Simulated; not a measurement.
# ⁹⁷Mo nuclear quadrupole resonance in Si₃Mo₅ at a changed volume

Cell: an entry of the Crystallography Open Database (COD), relaxed with PBE at fixed cell and then changed (volume scaled by 0.94, ions relaxed).

Space group I4/mcm (No. 140); a = 9.4236, c = 4.8000 Å.

```
site  Wyckoff  site symmetry       x       y       z
 Si1       4a            422  0.0000  0.0000  0.2500
 Si3       8h           m.2m  0.6677  0.1677  0.5000
 Mo7       4b           -42m  0.5000  0.0000  0.7500
 Mo9      16k            m..  0.0766  0.2237  0.0000
```

One atom of each set is listed; the run and its k-mesh use a cell of 16 atoms with edges of 7.08, 7.08, 7.08 Å.

Method: Kohn–Sham DFT, PBE, plane waves and PAW, scalar-relativistic, 420 eV cutoff, Γ-centred 8×8×8 k-points, Fermi–Dirac smearing 0.05 eV.

⁹⁷Mo: I = 5/2, Q = 255.0 mb (year-2017 value). Static lattice, zero field.

Sites with a gradient: Mo7 (2 atoms; 10 Mo at 2.40–2.96 Å, 4 Si at 2.54 Å); Mo9 (8 atoms; 6 Si at 2.47–2.75 Å, 9 Mo at 2.66–3.15 Å).

(1) The simulated spectrum has lines at 3.77, 6.39, 7.49, 7.54, 13.9 MHz. Sort them into the sets that belong together, and say which site each set most likely comes from.

Answers

(1) For I = 5/2 and η = 0 the lines are 3|C_Q|/20 and twice that; η pulls their ratio below 2. At large η the states mix, and weaker lines appear at sums of the main ones; lines under 5 % of the strongest are left out. Mo7: 3.77, 7.54 MHz (|C_Q| = 25.1 MHz, η = 0.00). Mo9: 6.39, 7.49, 13.9 MHz (|C_Q| = 27.5 MHz, η = 0.81).

The sites follow from the calculation. An axis of threefold or higher order runs through Mo7, so V_zz lies along it and η is zero.

The run finds no gap above 0.1 eV (a metal, or nearly one), so the gradients can move by 10 % or more with the k-mesh. Without spin–orbit coupling (the program notes it for Mo) the gradients can shift by some per cent, and by up to a factor of two, as the program warns. At this changed cell the PBE pressure is 22 GPa.

Cost: the run behind this (16 atoms in its input) took 43 s (wall time) on 4 threads of Intel Xeon Platinum 8375C (Ice Lake), with a peak memory of 1.6 GiB. Launch command: `dft run input.yaml --threads 4 --pin off --max-ram 8192MiB --backend cpu --events-out ev --progress --plain --runs-dir out`. The host was shared, and the program was a development build.
